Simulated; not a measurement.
# Relaxing CaC2

Theory: DFT PBE, scalar-relativistic, plane waves, PAW. Cutoff 420 eV, Γ-centred k mesh, Gaussian smearing, no spin polarisation in the final step.

CaC2 was placed on the AlB2 structure type (P6/mmm, No. 191), with Ca in place of Al, C in place of B, at a guessed volume.

```xyz
3
Lattice="3.6938 0.0000 0.0000 -1.8469 3.1989 0.0000 0.0000 0.0000 3.9883" Properties=species:S:1:pos:R:3 pbc="T T T"
Ca    0.0000    0.0000    0.0000
C     0.0000    2.1326    1.9942
C     1.8469    1.0663    1.9942
```

Cell and atoms relax at zero pressure; the relaxation can't lower the symmetry of the start. After a coarse first stage the cell is made exact in the group found at 0.06 Å.

Energies over the elements count from the elements' standard structures at the same level, with no empirical corrections.

(1) Which crystal results?

(2) What are its volume, energy, density and gap?

Results:

(1) It keeps P6/mmm (No. 191), but not the shape of the type it started on. Conventional cell: a = 2.770 Å, c = 4.190 Å. Ca has 12 C at 2.64 Å and 6 Ca at 2.77 Å; C has 3 C at 1.60 Å.

```cif
data_structure
_symmetry_space_group_name_H-M 'P6/mmm'
_symmetry_Int_Tables_number 191
_cell_length_a 2.7695
_cell_length_b 2.7695
_cell_length_c 4.1903
_cell_angle_alpha 90.000
_cell_angle_beta 90.000
_cell_angle_gamma 120.000
_cell_volume 27.83
loop_
_atom_site_label
_atom_site_type_symbol
_atom_site_symmetry_multiplicity
_atom_site_Wyckoff_symbol
_atom_site_fract_x
_atom_site_fract_y
_atom_site_fract_z
_atom_site_occupancy
Ca1 Ca 1 a 0.00000 0.00000 0.00000 1
C1 C 2 d 0.33333 0.66667 0.50000 1
```

(2) The volume per atom is 9.28 Å³ and the density is 3.82 g/cm³. The energy over the elements is 0.73 eV/atom and the gap on the 18×18×12 mesh is 0 eV (a metal).

The final run used a 18×18×12 mesh on its 3-atom cell and 0.10 eV smearing. The k mesh leaves about 4 meV/atom of noise in metals. Symmetry constrained the relaxation, so the result can be a saddle point.

Cost: 3 runs of about 0.37 core-minutes in all, on Intel Xeon Platinum 8581C (Emerald Rapids) (shared hosts).